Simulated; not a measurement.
## BiO4: a bulk modulus from differences

The structure comes from a proposed guess, relaxed at this level; another structure or a mixture of phases may lie lower.

The calculation used an electronic-structure code, DFT PBE, scalar-relativistic, plane waves, PAW. The final run on the 5-atom cell used 420 eV, a Γ-centred 10×10×10 mesh, 0.10 eV smearing and no spin polarisation.

```cif
data_structure
_symmetry_space_group_name_H-M 'I4/mmm'
_symmetry_Int_Tables_number 139
_cell_length_a 4.2617
_cell_length_b 4.2617
_cell_length_c 7.7393
_cell_angle_alpha 90.000
_cell_angle_beta 90.000
_cell_angle_gamma 90.000
_cell_volume 140.56
loop_
_atom_site_label
_atom_site_type_symbol
_atom_site_symmetry_multiplicity
_atom_site_Wyckoff_symbol
_atom_site_fract_x
_atom_site_fract_y
_atom_site_fract_z
_atom_site_occupancy
Bi1 Bi 2 a 0.00000 0.00000 0.00000 1
O1 O 8 g 0.00000 0.50000 0.33921 1
```

The cell was set to several volumes, with shape and atoms relaxed at each where symmetry leaves them free. Pressure is positive in compression, and energies count from the lowest row. No row has a gap on its mesh.

```
row  V (Å³/atom)  P (GPa)  ΔE (meV/atom)
  1       12.369    12.45           57.6
  2       12.791     8.53           30.4
  3       13.213        ?              ?
  4       13.634     2.41            2.9
  5       14.056     0.00            0.0
  6       14.478    -2.07            2.9
  7       14.899    -3.84           10.8
  8       15.461    -5.78           27.9
```

Question: Find B = −V·ΔP/ΔV from rows 4 and 6 and from rows 1 and 2, and from the two its slope B′ and its value B0 at zero pressure.

Answer: Rows 4 and 6 give −(13.634 + 14.478)/2 × (-2.07 − (2.41))/(14.478 − 13.634) = 74.6 GPa at a mean pressure of 0.17 GPa. Rows 1 and 2 give −(12.369 + 12.791)/2 × (8.53 − (12.45))/(12.791 − 12.369) = 116.9 GPa at a mean pressure of 10.49 GPa. So B′ = (116.9 − 74.6)/(10.49 − (0.17)) = 4.10 and B0 = 74.6 − 4.10 × (0.17) = 73.9 GPa. A third-order Birch–Murnaghan fit to all the energies gives B0 = 74.0 GPa and B′ = 4.2.

Question: Estimate the pressure and energy of row 3.

Answer: From row 5, V0 = 14.056 × (1 + (0.00)/73.9) = 14.056 Å³/atom. Murnaghan's form P = (B0/B′)·[(V0/V)^B′ − 1] gives (73.9/4.10) × [(14.056/13.213)^4.10 − 1] = 5.20 GPa; the computed pressure is 5.21 GPa, so the estimate is off by -0.01 GPa. The work of compression from row 4, with the mean of the two pressures, gives ΔE = 2.9 + (5.20 + 2.41)/2 × (13.634 − 13.213)/160.2 × 1000 = 12.9 meV/atom (1 eV/Å³ = 160.2 GPa); the computed value is 12.6 meV/atom.

Spin–orbit coupling, which can matter for Bi, is left out. An odd number of electrons in the primitive cell allows no gap without spin; a larger cell or a magnetic state could open one. The cell is a metal run without spin; a magnetic state may lie lower. All volumes keep the k mesh of the relaxed cell. A later test with randomly moved atoms came back to the same energy, though modes that don't fit the test's cell weren't probed.

Wall times with 5 atoms in the input, where recorded: PBE cell relaxation (2 runs), 12 to 36 s each; PBE fixed-volume relaxation (7 runs), 26 to 38 s each. They ran on one thread of Intel Xeon 6975P-C (Granite Rapids). Launch command: `dft run input.yaml --threads 1 --pin off --max-ram 2560MiB --backend cpu --events-out ev --progress --plain --runs-dir out`. This isn't a like-for-like benchmark. The hosts were shared with other jobs. The program was a development build.
